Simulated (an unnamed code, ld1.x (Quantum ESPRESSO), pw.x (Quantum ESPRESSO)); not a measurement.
What a changed setting does to a pw.x run (sc B)

Potential: ultrasoft, ld1.x (Quantum ESPRESSO) 7.5, LDA (PW92); core [He], reference 2s2 2p1; waves: 2s (bound): rcut 1.30, rcutus 1.50 bohr; 2s channel at -0.1 Ry: rcut 1.30, rcutus 1.50 bohr; 2p (bound): rcut 1.55, rcutus 1.95 bohr; 2p channel at 0.4 Ry: rcut 1.55, rcutus 1.95 bohr; 3d channel at -0.1 Ry: rcut 1.50, rcutus 1.90 bohr; 3d channel at 2.5 Ry: rcut 1.50, rcutus 1.90 bohr; local part: all-electron potential smoothed inside 1.55 bohr (lloc = -1); core correction: a·sin(br)/r model core inside 1.45 bohr; augmentation: built from norm-conserving waves at rcut, not smoothed further.

The reference run (k-mesh 17³, cutoffs 40/600 Ry, Fermi–Dirac 0.01 Ry, mixing_beta 0.4, conv_thr 1e-9, no spin) gives -3.12 GPa at 6.519 Å³/atom, where all-electron LAPW gives -1.14 GPa. This run, with its own iteration cap, changes tot_charge to 3, a wrong or extreme entry chosen on purpose.

```
&control
  calculation='scf', prefix='x', pseudo_dir='./', outdir='./tmp', tstress=.true., disk_io='none'
/
&system
  ibrav=0, nat=1, ntyp=1, ecutwfc=40, ecutrho=600, nbnd=8,
  occupations='smearing', smearing='fd', degauss=0.01, tot_charge=3
/
&electrons
  conv_thr=1e-09, mixing_beta=0.4, electron_maxstep=70
/
ATOMIC_SPECIES
B 1.0 B.UPF
CELL_PARAMETERS angstrom
  1.86807221 0.00000000 0.00000000
  0.00000000 1.86807221 0.00000000
  0.00000000 0.00000000 1.86807221
ATOMIC_POSITIONS crystal
B 0.0000 0.0000 0.0000
K_POINTS automatic
17 17 17 0 0 0
```

```bash
pw.x < B.scf.in > B.scf.out
```

Question: How does the run end?

Answer: It stops with "efermig: internal error, cannot bracket Ef".

```
Message from routine setup:
     using ibrav=0 with symmetry is DISCOURAGED, use correct ibrav instead
     lattice parameter (alat)  =       3.5301  a.u.
     unit-cell volume          =      43.9924 (a.u.)^3
     number of electrons       =         0.00
     number of Kohn-Sham states=            8
     kinetic-energy cutoff     =      40.0000  Ry
     charge density cutoff     =     600.0000  Ry
     scf convergence threshold =      1.0E-09
     Exchange-correlation= PW
     number of k points=   165  Fermi-Dirac smearing, width (Ry)=  0.0100
     iteration #  1     ecut=    40.00 Ry     beta= 0.40
     Error in routine efermig (1):
     internal error, cannot bracket Ef
```

The run took about 0.9 s on one core of a shared host (Neoverse-V1, 32 threads, 247 GiB, load 21).
